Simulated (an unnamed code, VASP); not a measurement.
## Si31C31N (N_C-V_Si) in two plane-wave programs

Wanted: the spread between two codes on one cell, functional and k mesh. The cell is taken from a series of runs on this material, whose earlier steps may have relaxed, scaled, displaced or heated it; both programs get it as it stands.

Calculated with the unnamed code; plane waves, with VASP 6.6.1 beside it; PBE0.

### 1. Set-up

The cell holds 63 atoms: 31 Si, 31 C and 1 N. Cell: a = 8.713 Å, b = 8.713 Å, c = 8.713 Å, α = 90.0°, β = 90.0°, γ = 90.0°. It derives from SiC (SiC (F-43m)). Nearest the centre at fractional (0.500, 0.500, 0.500): C45 at 2.10 Å, C52 at 2.10 Å, C55 at 2.10 Å, N63 at 2.13 Å, Si8 at 3.06 Å, Si11 at 3.06 Å, Si18 at 3.06 Å, Si15 at 3.06 Å. The cell carries charge −1.

### 2. The unnamed code: single point, PBE0

The unnamed code runs on its default PAW (the set named soft_2) files.

A single point takes one fixed geometry, so differences don't come from the geometry; what else differs is listed under the comparison.

input.yaml reads:

```yaml
crystal:
  lattice:
    - [8.71312299, 0.0, 0.0]
    - [0.0, 0.0, -8.71312299]
    - [0.0, 8.71312299, 0.0]
  atoms:
    - { symbol: Si, position: [4.84092e-05, -0.00014025214, -0.00039452332] }
    - { symbol: Si, position: [-0.00041557159, 0.25011196999, 0.24985822969] }
    - { symbol: Si, position: [0.25030063133, -0.00060423292, 0.24985822969] }
    - { symbol: Si, position: [0.25030053132, 0.25011186999, -0.00085803505] }
    - { symbol: C, position: [0.12501556492, 0.12482690358, 0.37414545692] }
    - { symbol: C, position: [0.12501544453, 0.37439888678, 0.12457354843] }
    - { symbol: C, position: [0.37458754811, 0.12482678319, 0.12457354843] }
    - { symbol: "N", position: [0.35910853948, 0.35891987814, 0.35866613329] }
    - { symbol: Si, position: [0.00056378893, 0.0003751276, 0.49960772431] }
    - { symbol: Si, position: [0.00059285053, 0.25001420844, 0.74871766768] }
    - { symbol: Si, position: [0.25020286977, 0.00040418919, 0.74871766768] }
    - { symbol: Si, position: [0.25174944403, 0.2515607827, 0.49637382394] }
    - { symbol: C, position: [0.12526390861, 0.12507524728, 0.87431839969] }
    - { symbol: C, position: [0.12723417578, 0.37506783696, 0.62247772601] }
    - { symbol: C, position: [0.3752564983, 0.12704551444, 0.62247772601] }
    - { symbol: C, position: [0.37479710817, 0.37460844683, 0.87459706625] }
    - { symbol: Si, position: [0.0005639042, 0.4998623071, 0.00012111024] }
    - { symbol: Si, position: [0.00059251778, 0.74897169273, 0.24976008626] }
    - { symbol: Si, position: [0.25174937122, 0.4966274737, 0.25130656037] }
    - { symbol: Si, position: [0.25020299559, 0.74897185641, 0.00014962902] }
    - { symbol: C, position: [0.12723423816, 0.62273206314, 0.37481408728] }
    - { symbol: C, position: [0.12526387698, 0.87457193125, 0.12482159681] }
    - { symbol: C, position: [0.37525656785, 0.62273214413, 0.12679145063] }
    - { symbol: C, position: [0.37479739439, 0.87485008555, 0.37435531535] }
    - { symbol: Si, position: [-0.0001447528, 0.49983280193, 0.49957797153] }
    - { symbol: Si, position: [0.00086464276, 0.75016050412, 0.74990660407] }
    - { symbol: Si, position: [0.25159617496, 0.5010021122, 0.74888923362] }
    - { symbol: Si, position: [0.25159647589, 0.74914297753, 0.50074829799] }
    - { symbol: C, position: [0.12430523755, 0.6244050985, 0.87621027655] }
    - { symbol: C, position: [0.12430511702, 0.87646387212, 0.62415156539] }
    - { symbol: C, position: [0.36108970992, 0.63935775622, 0.63910463496] }
    - { symbol: C, position: [0.37474391419, 0.87618054868, 0.87592664304] }
    - { symbol: Si, position: [0.50005096843, 0.00037524287, 0.00012111024] }
    - { symbol: Si, position: [0.49681613504, 0.25156070988, 0.25130656037] }
    - { symbol: Si, position: [0.74916035406, 0.00040385644, 0.24976008626] }
    - { symbol: Si, position: [0.74916051775, 0.25001433426, 0.00014962902] }
    - { symbol: C, position: [0.62292072448, 0.12704557683, 0.37481408728] }
    - { symbol: C, position: [0.62292080546, 0.37506790652, 0.12679145063] }
    - { symbol: C, position: [0.87476059259, 0.12507521564, 0.12482159681] }
    - { symbol: C, position: [0.87503874689, 0.37460873306, 0.37435531535] }
    - { symbol: Si, position: [0.50002146327, -0.00033341413, 0.49957797153] }
    - { symbol: Si, position: [0.50119077354, 0.25140751363, 0.74888923362] }
    - { symbol: Si, position: [0.75034916546, 0.00067598143, 0.74990660407] }
    - { symbol: Si, position: [0.74933163887, 0.25140781455, 0.50074829799] }
    - { symbol: C, position: [0.62459375983, 0.12411657622, 0.87621027655] }
    - { symbol: C, position: [0.63954641756, 0.36090104859, 0.63910463496] }
    - { symbol: C, position: [0.87665253345, 0.12411645568, 0.62415156539] }
    - { symbol: C, position: [0.87636921001, 0.37455525286, 0.87592664304] }
    - { symbol: Si, position: [0.50002130887, 0.49983264753, -0.0005876584] }
    - { symbol: Si, position: [0.50119137602, 0.74914210112, 0.25115493292] }
    - { symbol: Si, position: [0.74933076246, 0.50100271468, 0.25115493292] }
    - { symbol: Si, position: [0.75034920509, 0.75016054375, 0.00042222851] }
    - { symbol: C, position: [0.63954409624, 0.6393554349, 0.36065039595] }
    - { symbol: C, position: [0.62459361087, 0.87646361468, 0.12386330006] }
    - { symbol: C, position: [0.87665227601, 0.62440494953, 0.12386330006] }
    - { symbol: C, position: [0.87636873544, 0.87618007411, 0.37430149149] }
    - { symbol: Si, position: [0.50038044384, 0.74927156505, 0.74901759611] }
    - { symbol: Si, position: [0.74946022638, 0.5001917825, 0.74901759611] }
    - { symbol: Si, position: [0.74945950261, 0.74927084128, 0.49993703103] }
    - { symbol: C, position: [0.62569755292, 0.62550889159, 0.87544755881] }
    - { symbol: C, position: [0.62569747057, 0.87570106001, 0.62525522621] }
    - { symbol: C, position: [0.87588972135, 0.62550880924, 0.62525522621] }
    - { symbol: C, position: [0.87520482743, 0.87501616609, 0.87476286703] }
  host:
    repeats: [2, 2, 2]
    atoms:
      - { symbol: Si, position: [0.0, 0.0, 0.0] }
      - { symbol: Si, position: [0.0, 0.5, 0.5] }
      # ... 6 more atoms of the perfect host
total_charge: -1
basis:
  ecutwfc: 420
  xc_grid: 2
hamiltonian:
  xc: pbe0
kpoints:
  mp_grid: { grid: [1, 1, 1] }
magnetization:
  spin_polarized: true
  initial_magnetization: 2
  spin_locking: { lock_magnetization: hard }
scf:
  occupations: { method: fermi_dirac, width: 0.01 }
  max_iter: 60
  n_extra_bands: 16
  lower_state_search: "off"
output:
  forces: true
  eigenvalues: true
checkpoint:
  read: "../exc.ground.qm1_M2.run"
  write: "../exc0_qm1_M2.pbe0.e0.run"
  compress: false
  write_wavefunctions: true
  write_every: 100000
```

Started as:

```sh
$ dft run input.yaml --threads 4 --pin off --max-ram 8478MiB --backend cpu --events-out ev --progress --plain --runs-dir out
```

Log:

```text
Warning: the atoms were moved onto the symmetric positions of the space group found under crystal.symmetry.tolerance 1.0e-5 (fractional; no operation is sought that the atoms, as they stand in a round, miss by more than twice it, and no atom is moved by as much as it), and the run uses the moved positions. Before a round's move an operation carried an atom to 4.16e-5 Å from where it should land, the largest such dist [...]
[...]
Free energy (F): -27895.141364 eV
Frozen-core exchange: fock
Harris-Foulkes:  -27895.141364 eV  (|F-HF|=1.16e-10)
Internal energy: -27895.141364 eV  (E = F + TS)
E sigma→0 (E₀):  -27895.141364 eV
Fermi energy:    10.158453 (↑ 9.943043, ↓ 10.163495) eV
--- Per-component energies (eV) ---
  E_band       = 427.039335
  E_kinetic    = 4369.204564
  E_local      = -3673.949159  (includes V_loc(G=0)·N_el)
  E_nonlocal   = 1614.027748
  E_hartree    = 1157.379539
  E_xc         = -2590.467826
  E_vxc        = -2703.837944  (∫ρ·V_xc dr)
  E_exx        = -591.735207  (= α·E_x^exact, valence–valence)
  E_paw        = -19283.280733  (= ΣΔE_a)
  E_vpaw       = -309.695309  (= ΣTr[D̂ρ^β])
  E_aug_tail   = 0.000535  (compensation charges beyond the density's cutoff)
  E_ewald      = -8894.011384
  E_core_change = -2.309440  (= ΣΔE_core)
  E_smearing   = -0.000000  (= −TS)
  E_closure    = -0.000001  (closes the sum)
  E_deformation_potential = -17.690928  (in the stress; not in F)
  Σ components = -27895.141364   (vs F -27895.141364, Δ=3.64e-12)
--- Forces (eV/Å), atoms counted from 1 ---
  atom   1  Si     0.04001914     0.04001914    -0.04001914
  atom   2  Si     0.16065132    -0.05808257     0.05808257
  atom   3  Si    -0.05808257    -0.05808257    -0.16065132
  atom   4  Si    -0.05808257     0.16065132     0.05808257
  atom   5  C     -0.06921162     0.17129436     0.06921162
  atom   6  C     -0.06921162    -0.06921162    -0.17129436
  atom   7  C      0.17129436    -0.06921162     0.06921162
  atom   8  N     -0.12961733    -0.12961733     0.12961733
  atom   9  Si     0.02517158    -0.21031372    -0.02517158
  atom  10  Si     0.01181210     0.04798371    -0.03188421
  atom  11  Si     0.03188421     0.04798371    -0.01181210
  atom  12  Si     0.16326919    -0.53629553    -0.16326919
  atom  13  C     -0.01505112    -0.02765528     0.01505112
  atom  14  C     -0.00586660     0.06278660    -0.05122881
  atom  15  C      0.05122881     0.06278660     0.00586660
  atom  16  C      0.06457806    -0.05193673    -0.06457806
  atom  17  Si     0.02517158     0.02517158     0.21031372
  atom  18  Si     0.01181210     0.03188421    -0.04798371
  atom  19  Si     0.16326919     0.16326919     0.53629553
  atom  20  Si     0.03188421     0.01181210    -0.04798371
  atom  21  C     -0.00586660     0.05122881    -0.06278660
  atom  22  C     -0.01505112    -0.01505112     0.02765528
  atom  23  C      0.05122881    -0.00586660    -0.06278660
  atom  24  C      0.06457806     0.06457806     0.05193673
[...]
atom  56  C      0.01236046     0.15919711    -0.01236046
  atom  57  Si    -0.04485003     0.12903786    -0.12903786
  atom  58  Si     0.12903786     0.12903786     0.04485003
  atom  59  Si     0.12903786    -0.04485003    -0.12903786
  atom  60  C     -0.02066637    -0.06566882     0.02066637
  atom  61  C     -0.02066637    -0.02066637     0.06566882
  atom  62  C     -0.06566882    -0.02066637     0.02066637
  atom  63  C      0.02741799     0.02741799    -0.02741799
  max |Σ_I F_I| component: 3.32e-6 eV/Å
--- Band table (eV) ---
  k-point 0 ↑: bands = ["-9.2706", "-8.4703", "-7.1805", "-7.1805", "-7.1396", "-7.1396", "-6.9346", "-6.5720", "-5.6768", "-5.6768", "-5.6393", "-5.6393", "-5.5969", "-5.5917", "-5.5917", "-5.5538", "-5.5044", "-5.5044", "-5.2343", "-5.1735", "-4.9851", "-4.9851", "-4.6879", "-3.6942", "-3.4341", "-3.4341", "-3.3528", "-3.2359", "-3.1925", "-3.1925", "-3.0904", "-3.0904", "-1.2000", "-1.2000", "-1.1753", "-1.1239",  [...]
  k-point 0 ↓: bands = ["-9.2583", "-8.4407", "-7.1522", "-7.1522", "-7.0794", "-7.0794", "-6.8902", "-6.5496", "-5.6247", "-5.6247", "-5.6022", "-5.6022", "-5.5670", "-5.5561", "-5.5561", "-5.5423", "-5.4270", "-5.4270", "-5.1999", "-5.1509", "-4.8740", "-4.8740", "-4.4609", "-3.4489", "-3.3903", "-3.3903", "-3.2936", "-3.1980", "-3.1730", "-3.1730", "-2.7602", "-2.7602", "-1.1641", "-1.1641", "-1.1574", "-1.1007",  [...]
```

Run time: 2 min. Hardware: 4 threads of Arm Neoverse V1, shared host; peak memory 1.8 GiB.

### 3. VASP: single point, PBE0

The same cell, functional, mesh and smearing now go to VASP, with its own data sets.

Lines of VASP's logs that name or quote its potential files are left out.

The run reads the wave functions of an earlier VASP run, which isn't shown here.

INCAR reads:

```
SYSTEM = Si31C31N
PREC = Accurate
ENCUT = 520
EDIFF = 1E-06
NELM = 100
ISMEAR = -1
SIGMA = 0.01
LREAL = Auto
ALGO = Normal
LHFCALC = .TRUE.
AEXX = 0.25
GGA = PE
LASPH = .TRUE.
NELECT = 254
NBANDS = 171
ISPIN = 2
MAGMOM = 0 -0 -0 -0 0 -0 -0 0 0 -0 0 -0 0 -0 -0 -0 0 0 -0 -0 0 -0 -0 -0 0 -0 -0 -0 -0 -0 -0 0 0 0 0 0 0 0 0 0 0 0 0.03 0.03 0.31 0.02 0 0 0 0 0.03 0.31 0.03 0.02 0.31 0.03 0.03 0.02 0 0 0 -0 0
PRECFOCK = Fast
LORBIT = 11
LWAVE = .FALSE.
LCHARG = .FALSE.
ISIF = 2
NUPDOWN = 2
```

POSCAR reads:

```
Si31C31N
1.0
    8.7131229897      0.0000000000      0.0000000000
    0.0000000000      0.0000000000     -8.7131229897
    0.0000000000      8.7131229897      0.0000000000
Si C N
31 31 1
Direct
    0.0000484092      0.9998597479      0.9996054767
    0.9995844284      0.2501119700      0.2498582297
    0.2503006313      0.9993957671      0.2498582297
    0.2503005313      0.2501118700      0.9991419650
    0.0005637889      0.0003751276      0.4996077243
    0.0005928505      0.2500142084      0.7487176677
    0.2502028698      0.0004041892      0.7487176677
    0.2517494440      0.2515607827      0.4963738239
    0.0005639042      0.4998623071      0.0001211102
    0.0005925178      0.7489716927      0.2497600863
    0.2517493712      0.4966274737      0.2513065604
    0.2502029956      0.7489718564      0.0001496290
    0.9998552472      0.4998328019      0.4995779715
    0.0008646428      0.7501605041      0.7499066041
    0.2515961750      0.5010021122      0.7488892336
    0.2515964759      0.7491429775      0.5007482980
    0.5000509684      0.0003752429      0.0001211102
    0.4968161350      0.2515607099      0.2513065604
    0.7491603541      0.0004038564      0.2497600863
    0.7491605177      0.2500143343      0.0001496290
    0.5000214633      0.9996665859      0.4995779715
    0.5011907735      0.2514075136      0.7488892336
    0.7503491655      0.0006759814      0.7499066041
    0.7493316389      0.2514078145      0.5007482980
    0.5000213089      0.4998326475      0.9994123416
    0.5011913760      0.7491421011      0.2511549329
    0.7493307625      0.5010027147      0.2511549329
    0.7503492051      0.7501605438      0.0004222285
    0.5003804438      0.7492715650      0.7490175961
    0.7494602264      0.5001917825      0.7490175961
    0.7494595026      0.7492708413      0.4999370310
    0.1250155649      0.1248269036      0.3741454569
    0.1250154445      0.3743988868      0.1245735484
    0.3745875481      0.1248267832      0.1245735484
    0.1252639086      0.1250752473      0.8743183997
    0.1272341758      0.3750678370      0.6224777260
    0.3752564983      0.1270455144      0.6224777260
    0.3747971082      0.3746084468      0.8745970662
    0.1272342382      0.6227320631      0.3748140873
    0.1252638770      0.8745719313      0.1248215968
    0.3752565679      0.6227321441      0.1267914506
    0.3747973944      0.8748500856      0.3743553153
    0.1243052376      0.6244050985      0.8762102766
    0.1243051170      0.8764638721      0.6241515654
    0.3610897099      0.6393577562      0.6391046350
    0.3747439142      0.8761805487      0.8759266430
    0.6229207245      0.1270455768      0.3748140873
    0.6229208055      0.3750679065      0.1267914506
    0.8747605926      0.1250752156      0.1248215968
    0.8750387469      0.3746087331      0.3743553153
    0.6245937598      0.1241165762      0.8762102766
    0.6395464176      0.3609010486      0.6391046350
    0.8766525335      0.1241164557      0.6241515654
    0.8763692100      0.3745552529      0.8759266430
    0.6395440962      0.6393554349      0.3606503959
    0.6245936109      0.8764636147      0.1238633001
    0.8766522760      0.6244049495      0.1238633001
    0.8763687354      0.8761800741      0.3743014915
    0.6256975529      0.6255088916      0.8754475588
    0.6256974706      0.8757010600      0.6252552262
    0.8758897213      0.6255088092      0.6252552262
    0.8752048274      0.8750161661      0.8747628670
    0.3591085395      0.3589198781      0.3586661333
```

KPOINTS reads:

```
Automatic mesh
0
Gamma
1 1 1
0 0 0
```

The projector-augmented-wave data sets are Si, C and N (PBE family, release 64).

Started as:

```sh
$ export OMP_NUM_THREADS=3
$ mpirun -np 1 vasp_gam
```

Log:

```text
[banner, memory and clock lines left out]
running    1 mpi-ranks, on    1 nodes
[...]
Offloading initialized ...    1 GPUs detected
[...]
LDA part: xc-table for (Slater+PW92), standard interpolation
 found WAVECAR, reading the header
 POSCAR, INCAR and KPOINTS ok, starting setup
[...]
reading WAVECAR
 the WAVECAR file was read successfully
 initial charge from wavefunction
 entering main loop
       N       E                     dE             d eps       ncg     rms          rms(c)
DAV:   1    -0.570161326115E+03   -0.57016E+03   -0.93718E+00   696   0.741E+00    0.148E+01
DAV:   2    -0.570260372588E+03   -0.99046E-01   -0.33734E-01   744   0.129E+00    0.108E+01
DAV:   3    -0.570248238836E+03    0.12134E-01   -0.18586E-02   754   0.330E-01    0.637E+00
DAV:   4    -0.570242774419E+03    0.54644E-02   -0.61767E-03   762   0.171E-01    0.368E+00
[...]
DAV:   9    -0.570240167533E+03    0.19628E-04   -0.13066E-05   778   0.100E-02    0.223E-01
DAV:  10    -0.570240163343E+03    0.41901E-05   -0.69785E-06   704   0.601E-03    0.127E-01
DAV:  11    -0.570240162738E+03    0.60453E-06   -0.82421E-07   386   0.264E-03
   1 F= -.57024016E+03 E0= -.57024016E+03  d E =-.707635E-14  mag=     2.0000
```

Hardware: 1 × NVIDIA H100 80GB HBM3 (shared with other runs) with 1 MPI rank × 3 threads of AMD EPYC 7R13 (Zen 3), shared host.

From OUTCAR (step 3):

```text
  FREE ENERGIE OF THE ION-ELECTRON SYSTEM (eV)
  ---------------------------------------------------
  free  energy   TOTEN  =      -570.2401627380 eV

  energy  without entropy=     -570.2401627380  energy(sigma->0) =     -570.24016274

 magnetization (x)
# of ion       s       p       d       tot
------------------------------------------
    1       -0.000  -0.000   0.000  -0.000
    2       -0.000  -0.000   0.000  -0.000
    3       -0.000  -0.000   0.000  -0.000
    4       -0.000  -0.000   0.000  -0.000
    5       -0.001   0.007   0.000   0.006
    6       -0.000  -0.001   0.000  -0.001
    7       -0.000  -0.001   0.000  -0.001
    8       -0.000   0.000   0.000   0.000
    9       -0.001   0.007   0.000   0.006
   10       -0.000  -0.001   0.000  -0.001
   11       -0.000   0.000   0.000   0.000
   12       -0.000  -0.001   0.000  -0.001
   13       -0.000   0.000   0.000  -0.000
[...]
--------------------------------------------------
tot          0.052   0.996   0.000   1.048
```

The run ends at a pressure of 1.14 GPa, with forces up to 0.58 eV/Å.

### 4. Differences

Known differences besides the potentials themselves: exact exchange at q = 0 is treated differently, which shows on coarse meshes; VASP keeps PBE cores, the unnamed code makes them for the functional; the cutoff is 420 eV in the unnamed code and 520 eV in VASP (PREC = Accurate, projectors in real space); VASP takes a coarser grid for exact exchange (PRECFOCK = Fast); site moments are counted in spheres of each program's own size. Total energies have different zeros and are not compared.

Compared:

```
                             quantity  unnamed  VASP  difference
total moment, fixed by the input (μB)    2.00  2.00        0.00
                   moment on C52 (μB)    0.31  0.29       +0.01
                   moment on C55 (μB)    0.31  0.29       +0.01
                   moment on C45 (μB)    0.31  0.29       +0.01
```

Forces on 7 of the 63 atoms, those with the largest forces and the largest differences (eV/Å; atoms numbered as in POSCAR):

```
atom         unnamed x, y, z            VASP x, y, z
 Si8   0.163, -0.536, -0.163   0.165, -0.534, -0.165
Si11     0.163, 0.163, 0.536     0.165, 0.165, 0.534
Si18   -0.536, 0.163, -0.163   -0.534, 0.165, -0.165
Si26  -0.271, -0.065, -0.039  -0.265, -0.056, -0.031
 C45    0.419, -0.103, 0.103    0.406, -0.093, 0.093
 C52  -0.103, -0.103, -0.419  -0.093, -0.093, -0.406
 C55    -0.103, 0.419, 0.103    -0.093, 0.406, 0.093
```

The forces differ by 5.3 meV/Å r.m.s., which is 4.4 % of the r.m.s. force of 0.121 eV/Å (both taken over all components). The cell carries a charge of -1 e against a uniform background, so its pressure also hangs on how the neutralising background is counted, and in a defect's cell a gap may be the spacing between its levels.

### 5. What came out

```
r.m.s. force difference (single point, PBE0) : 5.3 meV/Å
```

**Reading.** The r.m.s. force difference is 5.3 meV/Å (single point, PBE0), within the 12 meV/Å picked in this series as the mark of a large difference. How closely two codes agree says nothing of how well the functional describes the real material.

[Lines on the potential files, build, host, timing and source positions are cut from VASP's logs without a mark.]

[Logs are printed without paths, hosts, clocks, repeated set-up lines and the standing remarks that a program may print on its own settings, such as how far it seeks lower states.]

[Hosts, paths, dates, database ids (printed as entryN), source tags and the programs' standing remarks are cut or masked in the printed files.]

[VASP runs that did not converge can be left out without a line of their own.]
